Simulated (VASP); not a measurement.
Crystal: CaScB2.

```
CELL_PARAMETERS angstrom
3.74281 0.00000 0.00000
0.00000 3.74281 0.00000
0.00000 0.00000 3.93925
ATOMIC_POSITIONS crystal
Ca 0.50000 0.50000 0.00000
Sc 0.00000 0.00000 0.00000
B 0.50000 0.00000 0.50000
B 0.00000 0.50000 0.50000
```

The cell was built by a generator and needn't be a form met in nature.

- Program: VASP 6.6.1
- Task: relaxation of cell and atoms
- Functional: PBE
- Potentials or basis: VASP PAW PBE potentials, release 64 (Ca_sv, Sc_sv, B)
- Cutoff: 600 eV
- k mesh: 7 × 7 × 7
- Occupations: gaussian, width 0.05 eV
- Spin: no spin polarisation

At the start: pressure 3.4 GPa; volume 13.80 Å³/atom.

**Question.** Where does the relaxation end?

**Answer.** Over 11 steps the energy falls by 318.8 meV/atom and the volume is 14.92 Å³/atom (+8.2 %); space group P4/mmm (No. 123, to 0.05 Å).

The path:
| step | energy change (eV) | largest force (eV/Å) | pressure (GPa) | volume (Å³) |
| --- | --- | --- | --- | --- |
| 1 | 0.0000 | 0.0000 | 3.44 | 55.18 |
| 2 | -0.8167 | 0.0000 | 2.47 | 57.18 |
| 3 | -1.1252 | 0.0000 | 1.96 | 58.31 |
| 4 | -0.9646 | 0.0000 | 1.35 | 58.21 |
| 5 | -1.2050 | 0.0000 | 1.63 | 58.60 |
| 6 | -1.2637 | 0.0000 | 1.37 | 58.64 |
| 7 | -1.2705 | 0.0000 | 1.51 | 58.67 |
| 8 | -1.2701 | 0.0000 | 1.45 | 58.66 |
| 9 | -1.2732 | 0.0000 | -0.85 | 60.27 |
| 10 | -1.2748 | 0.0000 | -0.04 | 59.69 |
| 11 | -1.2752 | 0.0000 | -0.02 | 59.69 |

Final structure:
```
Ca Sc B
1.0
     4.45210    0.00000    0.00000
     0.00000    4.45210    0.00000
     0.00000    0.00000    3.01137
Ca Sc B
1 1 2
Direct
  0.50000 0.50000 0.00000
  0.00000 0.00000 0.00000
  0.50000 0.00000 0.50000
  0.00000 0.50000 0.50000
```

Timing: the PBE cell relaxation behind this (4 atoms in its input) took 6.6 min of wall time on one MPI rank of Intel Xeon Platinum 8375C (Ice Lake). Command: `mpirun -np 1 vasp_std > vasp.out`. The host was shared with other jobs.
